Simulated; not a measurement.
**What a trial cell of Ir2F3 relaxes into**

Method: DFT PBE, scalar-relativistic, plane waves, PAW. Cutoff 420 eV, Γ-centred k mesh, Gaussian smearing, no spin polarisation in the final step.

The start puts Ir2F3 on the sites of a reported Mg3P2 cell (Pn-3m, No. 224), with Ir in place of P, F in place of Mg, at a guessed volume.

```xyz
10
Lattice="5.1248 0.0000 0.0000 0.0000 5.1248 0.0000 0.0000 0.0000 5.1248" Properties=species:S:1:pos:R:3 pbc="T T T"
Ir    1.2812    1.2812    1.2812
Ir    1.2812    3.8436    3.8436
Ir    3.8436    3.8436    1.2812
Ir    3.8436    1.2812    3.8436
F     0.0000    2.5624    2.5624
F     0.0000    2.5624    0.0000
F     2.5624    0.0000    2.5624
F     0.0000    0.0000    2.5624
F     2.5624    0.0000    0.0000
F     2.5624    2.5624    0.0000
```

Steps on the 4×4×4 mesh (10 atoms). 4 of 5 steps are shown, and the free energy counts from the last. Trial steps that were taken back and renewals of the plane-wave basis can be among the rows.

```json
{"step": "1", "ΔF (meV/atom)": "16.6", "V (Å³/atom)": "13.46", "P (GPa)": "7.31"}
{"step": "2", "ΔF (meV/atom)": "3.4", "V (Å³/atom)": "14.16", "P (GPa)": "0.14"}
{"step": "3", "ΔF (meV/atom)": "0.2", "V (Å³/atom)": "14.16", "P (GPa)": "0.57"}
{"step": "5", "ΔF (meV/atom)": "0.0", "V (Å³/atom)": "14.22", "P (GPa)": "0.09"}
```

A final relaxation ran on a 8×8×8 mesh. The relaxed crystal, Pn-3m (No. 224):

```cif
data_structure
_symmetry_space_group_name_H-M 'Pn-3m:1'
_symmetry_Int_Tables_number 224
_cell_length_a 5.2204
_cell_length_b 5.2204
_cell_length_c 5.2204
_cell_angle_alpha 90.000
_cell_angle_beta 90.000
_cell_angle_gamma 90.000
_cell_volume 142.27
loop_
_atom_site_label
_atom_site_type_symbol
_atom_site_symmetry_multiplicity
_atom_site_Wyckoff_symbol
_atom_site_fract_x
_atom_site_fract_y
_atom_site_fract_z
_atom_site_occupancy
Ir1 Ir 4 b 0.25000 0.25000 0.25000 1
F1 F 6 d 0.00000 0.50000 0.50000 1
```

* Volume per atom: 14.23 Å³
* Density: 10.30 g/cm³
* Energy over the elements: 0.39 eV/atom
* Gap on the 8×8×8 mesh: 0 eV (a metal)

Energies over the elements count from the elements' standard structures at the same level (F₂ as a molecule), with no empirical corrections.

The final run used a 8×8×8 mesh on its 10-atom cell and 0.10 eV smearing. The k mesh leaves about 4 meV/atom of noise in metals. Spin–orbit coupling is left out.

Symmetry constrained the relaxation, so the result can be a saddle point.

Cost: 3 runs of about 1.8 core-minutes in all, on Arm Neoverse V2 (shared hosts).